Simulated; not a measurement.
The cell is LaYN2 as one 8-atom ordering (Pmc2_1) on the wurtzite lattice; cell and atoms were relaxed with r2SCAN. Space group Pmc2_1 (No. 26), orthorhombic; conventional cell a = 4.057 Å, b = 7.187 Å, c = 5.347 Å, 19.49 Å³ an atom. Y has 4 N at 2.27–2.34 Å; La has 5 N at 2.41–2.84 Å; N has 2 Y at 2.27–2.32 Å and 2 La at 2.41 Å; N has 2 Y at 2.34 Å and 3 La at 2.51–2.84 Å.

```xyz
8
Lattice="4.0566 0.0000 0.0000 0.0000 7.1870 0.0000 0.0000 0.0000 5.3471" Properties=species:S:1:pos:R:3 pbc="T T T"
Y     0.0000    2.4565    0.1842
La    2.0283    5.9632    0.2243
La    2.0283    1.2238    2.8978
Y     0.0000    4.7305    2.8577
N     0.0000    2.4841    3.2084
N     2.0283    5.8726    3.0670
N     2.0283    1.3145    0.3934
N     0.0000    4.7029    0.5348
```

4 runs of the program on this cell differ in the functional (and in the settings that go with it). Levels are in eV from each run's valence top; v1 is the last filled band, c1 the first empty one.

Run A, mean stress -1.0 GPa (compression positive):

| point | v2 | v1 | c1 | c2 |
| --- | --- | --- | --- | --- |
| Γ | -0.35 | -0.10 | 3.28 | 3.94 |
| X | -0.37 | -0.13 | 3.40 | 3.45 |
| S | -0.21 | 0.00 | 3.64 | 4.17 |

Run B, mean stress -1.1 GPa (compression positive):

| point | v2 | v1 | c1 | c2 |
| --- | --- | --- | --- | --- |
| Γ | -0.36 | -0.09 | 2.60 | 3.22 |
| X | -0.36 | -0.13 | 2.68 | 2.73 |
| S | -0.21 | 0.00 | 2.93 | 3.43 |

Run C, mean stress +0.6 GPa (compression positive):

| point | v2 | v1 | c1 | c2 |
| --- | --- | --- | --- | --- |
| Γ | -0.37 | -0.06 | 1.58 | 2.19 |
| X | -0.30 | -0.11 | 1.71 | 1.78 |
| S | -0.17 | 0.00 | 1.92 | 2.37 |

Run D, mean stress 0.0 GPa (compression positive):

| point | v2 | v1 | c1 | c2 |
| --- | --- | --- | --- | --- |
| Γ | -0.39 | -0.05 | 1.92 | 2.51 |
| X | -0.32 | -0.11 | 2.00 | 2.10 |
| S | -0.17 | 0.00 | 2.21 | 2.74 |

**Question.** Match the runs to PBE, r2SCAN, HSE06, PBE0.

**Answer.** A is PBE0, B is HSE06, C is PBE, D is r2SCAN. In order of the gap: PBE 1.58, r2SCAN 1.92, HSE06 2.59, PBE0 3.28 eV. The stress vanishes for r2SCAN, which relaxed the cell.

Simulation only: spin-unpolarised, and no claim that this is the phase found in nature.

Spin-orbit coupling is left out.

The stress of a hybrid is loosely converged in these runs.

The meshes of the hybrids are coarse, so their gaps aren't converged to the digits shown.

Wall time of the runs with 8 atoms in the input: PBE band structure, 21 s; r2SCAN single point, 23 s; PBE relaxation, 1.9 min; r2SCAN relaxation, 2 min; HSE06 single point, 2.4 min; PBE0 single point, 2.8 min. They ran on 4 threads of Arm Neoverse V1. Launch command: `dft run input.yaml --threads 4 --pin off --max-ram 6451MiB --backend cpu --events-out ev --progress --plain --runs-dir out`. Each time covers all that its run computed. The hosts were shared, and the program was a development build.
